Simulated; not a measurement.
Theory: DFT PBE, scalar-relativistic, plane waves, PAW. The final run on the 4-atom cell used 420 eV, a Γ-centred 12×12×6 mesh, 0.10 eV smearing and no spin polarisation.

Energies over the elements count from the elements' standard structures at the same level, with no fitted energy shifts.

Question: Give a relaxed trial structure of a trigonal metal made of Tl and Y, with a formation energy near −0.10 eV/atom and about 30 Å³ per atom, in a cell of 4 atoms.

Answer: YTl, space group P-3m1 (No. 164). Y has 3 Tl at 3.36 Å and 9 Y at 3.53–3.61 Å; Tl has 3 Tl at 3.30 Å, 3 Y at 3.36 Å and 6 Tl at 3.61 Å.

```cif
data_structure
_symmetry_space_group_name_H-M 'P-3m1'
_symmetry_Int_Tables_number 164
_cell_length_a 3.6147
_cell_length_b 3.6147
_cell_length_c 10.6589
_cell_angle_alpha 90.000
_cell_angle_beta 90.000
_cell_angle_gamma 120.000
_cell_volume 120.61
loop_
_atom_site_label
_atom_site_type_symbol
_atom_site_symmetry_multiplicity
_atom_site_Wyckoff_symbol
_atom_site_fract_x
_atom_site_fract_y
_atom_site_fract_z
_atom_site_occupancy
Y1 Y 2 d 0.66667 0.33333 0.86664 1
Tl1 Tl 2 d 0.33333 0.66667 0.61970 1
```

- Volume per atom: 30.15 Å³
- Density: 8.08 g/cm³
- Energy over the elements: −0.10 eV/atom
- Gap on the 12×12×6 mesh of the 4-atom cell: 0 eV (a metal)

The cell was found from a structure generator's guess, not taken from experiment. The answer needn't be unique; the calculation gave this one.

These runs have no spin–orbit coupling, which can matter for Tl. A later test with randomly moved atoms came back to the same energy, though modes that don't fit the test's cell weren't probed.

Wall time of the runs with 4 atoms in the input, where recorded: PBE single point, 3 s; PBE cell relaxation (2 runs), 36 s to 3.3 min each. They ran on one thread of Arm Neoverse V1. Launch command: `dft run input.yaml --threads 1 --pin off --max-ram 2560MiB --backend cpu --events-out ev --progress --plain --runs-dir out`. This isn't a like-for-like benchmark. The hosts were shared, and the program was a development build.
